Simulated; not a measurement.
# BaPb (CsCl-type structure)

Method: r²SCAN, scalar-relativistic; no spin polarisation; PAW, 500 eV, 8×8×8 k-mesh, Gaussian smearing of 0.05 eV. The datasets are the program's generated set soft_2.

```cif
data_structure
_symmetry_space_group_name_H-M 'P 1'
_symmetry_Int_Tables_number 1
_cell_length_a 4.2962
_cell_length_b 4.2962
_cell_length_c 4.2962
_cell_angle_alpha 90.000
_cell_angle_beta 90.000
_cell_angle_gamma 90.000
_cell_volume 79.29
loop_
_atom_site_label
_atom_site_type_symbol
_atom_site_fract_x
_atom_site_fract_y
_atom_site_fract_z
_atom_site_occupancy
Ba1 Ba 0.00000 0.00000 0.00000 1
Pb1 Pb 0.50000 0.50000 0.50000 1
```

The start was a prototype's sites filled with these elements, not a measured cell.

The cell is relaxed to zero pressure at this level.

Path: Γ–X–M–Γ–R–X | R–M, with Γ = (0.000, 0.000, 0.000), X = (0.000, 0.500, 0.000), M = (0.500, 0.500, 0.000), R = (0.500, 0.500, 0.500) in reciprocal vectors of the calculation's cell.

Is it a metal or an insulator, and if it has a gap, where are the band edges on this path?

A metal: bands cross the Fermi level.

Bands as a text map, energy in eV from the Fermi level (dashes), each leg drawn with the same width:
```
  5.57 |    *  **    * *** *            ****         
  5.14 |   * *  *** *         * *   *     * **   *   
  4.71 |************    *   ****     *     * **      
  4.29 |         **        *   **  * **   *    *  *  
  3.86 | *   *    ***  * **** *          *    * *    
  3.43 |*          *** ****  *    *   ****       *** 
  3.00 |    *        ***         **    **      *   **
  2.57 |                   *    *      *             
  2.14 |   *         **        *        *       *  **
  1.71 | **      ****  **** * *          *       *   
  1.29 |***  ****  *** **  ***            **      ** 
  0.86 |*****    **   *  **  *           *        * *
  0.43 | *   ****           * *         * **         
  0.00 |---------*---------*---*----------*------*---
 -0.43 |  *       *       **   **      * *           
 -0.86 |           **   **      **      *       *    
 -1.29 |   *         ***  *      **   *        *  ***
 -1.71 |    *       *   **        **   *        **   
 -2.14 |           *               **** *   ****     
 -2.57 |     *   **                      *           
 -3.00 |      ***                         **         
 -3.43 |                                             
 -3.86 |                                             
 -4.29 |                                             
 -4.71 |                                             
 -5.14 |                                             
 -5.57 |                                             
 -6.00 |                                             
        Γ      X      M      Γ      R      XR       M
```

Scalar-relativistic only: spin–orbit splittings of the heavy atoms' levels are missing.

Time and hardware: the r2SCAN single point behind this (2 atoms in its input) needed 15 s on 2 threads of Arm Neoverse V2, with a peak memory of 0.51 GiB. Command: `dft run input.yaml --threads 2 --pin off --max-ram 2662MiB --backend cpu --events-out ev --progress --plain --runs-dir out`. The host was shared, and the program was a development build.
